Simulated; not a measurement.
TePt:

```
Pt Te
1.0
     3.95488    0.00000    0.00000
    -1.97744    3.42502    0.00000
     0.00000    0.00000    3.85976
Pt Te
1 1
Direct
  0.00000 0.00000 0.00000
  0.66667 0.33333 0.50000
```

Measurements of this composition are mostly on another form, of space group No. 166.

| Property | Result |
| --- | --- |
| Program | unnamed code |
| Task | relaxation of cell and atoms |
| Functional | HSE06 |
| Potentials or basis | built-in PAW |
| Cutoff | 420 eV (not typed: the program's choice for these potentials) |
| k mesh | 4 × 4 × 4 |
| Occupations | fermi-dirac, width 0.05 eV |
| Spin | no spin polarisation |

At the start: volume 26.14 Å³/atom.

Problem. Where does the relaxation end?

Solution. It ends after 6 steps and the volume is 21.86 Å³/atom (-16.4 %); space group P-6m2 (No. 187, to 0.05 Å).

The path:
```csv
step,energy change (eV),largest force (eV/Å),volume (Å³)
1,0.0000,0.0000,52.28
2,-0.4375,0.0000,46.79
3,-0.5520,0.0000,43.12
4,-0.5573,0.0000,43.83
5,-0.5579,0.0000,43.72
6,-0.5554,0.0000,43.72
```

Final structure:
```xyz
2
Lattice="3.8314 0.0000 0.0000 -1.9157 3.3181 0.0000 0.0000 0.0000 3.4390" Properties=species:S:1:pos:R:3 pbc="T T T"
Pt    0.0000    0.0000    0.0000
Te    1.9157    1.1060    1.7195
```

Caveat: the k mesh is coarse (spacing up to 0.46 Å⁻¹), so the values aren't converged, least of all with exact exchange; the volume moved by over 15 %; the plane-wave basis is chosen anew once the cell has moved, so the energies of steps on either side of that aren't comparable; the PAW data sets come from PBE, with cores solved anew for the run's functional, which leaves a small shift of forces and pressure.

The HSE06 cell relaxation behind this (2 atoms in its input) took 37 s (wall time) on one NVIDIA H100 GPU, with 2 threads of AMD EPYC 7R13 (Zen 3). The host was shared, and the program was a development build.
